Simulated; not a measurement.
**Energy, volume and coordination in TiGa6**

Computed with DFT PBE, scalar-relativistic, plane waves, PAW. All cells share a 420 eV cutoff and Γ-centred k meshes spaced at most about 0.3 Å⁻¹ (about 0.25 or finer for metals, 2π included). Cells run with spin keep no moment; the others have no spin polarisation.

All energies are static (0 K, no zero-point motion). Rows are sorted by volume; energies count from the lowest form computed. Coordination counts all near atoms (those within 1.25 times the shortest distance at each site; a slash parts the counts of unlike sites).

```tsv
row	form	source	atoms	coordination	V (Å³/atom)	gap on mesh (eV)	ΔE (meV/atom)
1	P6/m	invented	7	Ti 14, Ga 9	17.4	0	85
2	P4/mmm	invented	7	Ti 12, Ga 8/10/12	17.5	0	40
3	P4/mmm	invented	7	Ti 12, Ga 10	17.7	0	0
4	R-3m	invented	7	Ti 12, Ga 9	17.7	0	?
5	Fm-3m	invented	7	Ti 12, Ga 10	17.8	0	30
```

The cell of row 4:

```yaml
crystal:
  lattice:
    - [2.63587, 1.52182, 5.14470]
    - [-2.63587, 1.52182, 5.14470]
    - [0.00000, -3.04364, 5.14470]
  atoms:
    - { symbol: Ti, position: [0.00000, 0.00000, 0.00000] }
    - { symbol: Ga, position: [0.41115, 0.91647, 0.41115] }
    - { symbol: Ga, position: [0.41115, 0.41115, 0.91647] }
    - { symbol: Ga, position: [0.91647, 0.41115, 0.41115] }
    - { symbol: Ga, position: [0.58885, 0.08353, 0.58885] }
    - { symbol: Ga, position: [0.08353, 0.58885, 0.58885] }
    - { symbol: Ga, position: [0.58885, 0.58885, 0.08353] }
```

Problem. How far above the lowest form does the open row lie?

Solution. 134 meV/atom, which puts it above row 1, the highest in the table. Counting all near atoms, row 4 has Ti 12, Ga 9 and the lowest form (row 3) has Ti 12, Ga 10.

An observed structure of this formula, if there is one, may be missing.

Cells relaxed within their symmetry can be saddle points. Some structure types and database cells were kept out of the candidates from the start, so a known form may be missing.
